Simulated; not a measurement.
Theory: DFT PBE, scalar-relativistic, plane waves, PAW. Settings: cutoff 420 eV, Γ-centred meshes spaced at most about 0.3 Å⁻¹, and about 0.25 Å⁻¹ or finer for metals (2π included), Gaussian smearing. No spin polarisation.

Temperature and zero-point effects are left out.

Task: Order these relaxed structures of Si2Ge3 by energy, lowest first, with the energy over the lowest of them.
A.

```xyz
5
Lattice="3.7849 0.0000 0.0000 -1.8924 3.2778 0.0000 0.0000 0.0000 7.6666" Properties=species:S:1:pos:R:3 pbc="T T T"
Si    0.0000    2.1852    1.5679
Si    1.8924    1.0926    6.0987
Ge    0.0000    2.1852    4.7867
Ge    1.8924    1.0926    2.8799
Ge    0.0000    0.0000    0.0000
```

B.

```xyz
5
Lattice="1.4660 0.8464 11.9131 -1.4660 0.8464 11.9131 0.0000 -1.6928 11.9131" Properties=species:S:1:pos:R:3 pbc="T T T"
Si    0.0000    0.0000    6.9673
Si    0.0000    0.0000   28.7719
Ge    0.0000    0.0000    0.0000
Ge    0.0000    0.0000   21.2331
Ge    0.0000    0.0000   14.5061
```

C.

```xyz
5
Lattice="4.1134 0.0000 0.0000 0.0000 4.1134 0.0000 0.0000 0.0000 6.4388" Properties=species:S:1:pos:R:3 pbc="T T T"
Si    0.0000    0.0000    4.7362
Si    2.0567    2.0567    1.5681
Ge    2.0567    0.0000    6.2443
Ge    0.0000    2.0567    6.2443
Ge    0.0000    0.0000    2.2619
```

Result: A (0 meV/atom), B (101 meV/atom), C (163 meV/atom). Forms: A P-3m1; B R-3m; C P4mm. Counting Ge atoms around Si (those within 1.25 times the shortest such distance or 1.15 times the sum of covalent radii, 1.27 where that leaves under three; a plus sign parts nearer from farther groups; the shortest distance is added where it exceeds 1.18 times the sum of covalent radii; a slash parts the counts of unlike sites): A has Si 6; B has Si 3 from 2.9 Å; C has Si 5/4+4. All come from invented guesses. The lowest form computed isn't among them: it has Si and Ge ordered on diamond sites, space group Imma (No. 74), 22.4 Å³/atom and lies 0.33 eV/atom below the best shown. Even the lowest of the cells shown lies +0.34 eV/atom against the elements.

Cells relaxed within their symmetry can be saddle points. Some structure types and database cells were kept out of the candidates from the start, so a known form may be missing.
